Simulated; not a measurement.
Two states of EuCd

```
Eu Cd
1.0
     3.86690    3.86690    0.00000
     0.00000    3.86690    3.86690
     3.86690    0.00000    3.86690
Eu Cd
2 2
Direct
  0.25000 0.25000 0.25000
  0.75000 0.75000 0.75000
  0.00000 0.00000 0.00000
  0.50000 0.50000 0.50000
```

The numbers come from plane-wave PAW DFT: PBE, with U_eff = 5.27 eV on Eu f (all-electron-ortho-atomic projectors), 420 eV, 5×5×5 Γ-centred k points, fermi-dirac occupations (width 0.0165 eV). Nothing was relaxed.

State A: Eu1 up, Eu2 up (collinear spin). State B: Eu1 down, Eu2 up (collinear spin).

Compare the two self-consistent states.

State A is lower by 1.3 meV an atom at zero smearing. So small a gap isn't resolved on this mesh where a state is a metal.

```tsv
state	free energy (meV/atom)	largest moment in a small sphere (μB)	net moment (μB/cell)	gap on mesh (eV)	pressure (GPa)	largest force (eV/Å)
A	0.0	6.94	14.30	metal	3.1	0.00
B	1.2	6.94	0.00	metal	3.2	0.00
```

Origin: a known structure type with other elements, at an estimated volume, so it need not be a known compound.

Time and hardware: of two timed runs behind this (inputs of 4 atoms), the shorter took 44 s of wall time and the longer 3.2 min, on one thread (processor not recorded). The program was a development build.
